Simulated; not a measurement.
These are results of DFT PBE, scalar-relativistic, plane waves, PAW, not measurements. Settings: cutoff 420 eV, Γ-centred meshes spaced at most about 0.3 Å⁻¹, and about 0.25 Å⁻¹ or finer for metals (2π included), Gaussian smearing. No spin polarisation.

These are static total energies at zero pressure.

Two forms of SnGe2 were relaxed alike.

A.

```yaml
crystal:
  lattice:
    - [4.29214, 0.00000, 0.00000]
    - [-2.14607, 3.71711, 0.00000]
    - [0.00000, 0.00000, 10.53268]
  atoms:
    - { symbol: Sn, position: [0.00000, 0.00000, 0.86359] }
    - { symbol: Sn, position: [0.00000, 0.00000, 0.13641] }
    - { symbol: Ge, position: [0.33333, 0.66667, 0.53631] }
    - { symbol: Ge, position: [0.66667, 0.33333, 0.22660] }
    - { symbol: Ge, position: [0.66667, 0.33333, 0.46369] }
    - { symbol: Ge, position: [0.33333, 0.66667, 0.77340] }
```

B.

```yaml
crystal:
  lattice:
    - [3.97519, 0.00000, 0.00000]
    - [-1.98760, 3.44262, 0.00000]
    - [0.00000, 0.00000, 5.07025]
  atoms:
    - { symbol: Sn, position: [0.00000, 0.00000, 0.00000] }
    - { symbol: Ge, position: [0.33333, 0.66667, 0.37976] }
    - { symbol: Ge, position: [0.66667, 0.33333, 0.62024] }
```

Problem. Which form is favoured at zero pressure, and by what margin per atom?

Solution. A is lower, by 118 meV/atom. A has Sn and Ge ordered on diamond sites, space group P-3m1 (No. 164), 28.0 Å³/atom and no gap on its mesh; B has space group P-3m1 (No. 164), 23.1 Å³/atom and no gap. Counting Ge atoms around Sn (those within 1.25 times the shortest such distance or 1.15 times the sum of covalent radii, 1.27 where that leaves under three), A has Sn 3 and B has Sn 6. The lower one is the more open, so pressure narrows the difference. Even the lower one lies +0.04 eV/atom against the reference forms of the elements (uncorrected), so neither is stable at this level. In A, around Sn lie 3 Ge at 2.65 Å and 1 Sn at 2.87 Å; around Ge on its first site lie 4 Ge at 2.50–2.59 Å; Ge on its second site has 1 Ge at 2.50 Å and 3 Sn at 2.65 Å. In B, Sn has 6 Ge at 3.00 Å; Ge is surrounded by 3 Ge at 2.60 Å and 3 Sn at 3.00 Å. Both come from invented guesses.

The zero gap of P-3m1 at 28.0 Å³/atom may come from the functional, which often closes small gaps. Cells relaxed within their symmetry can be saddle points.
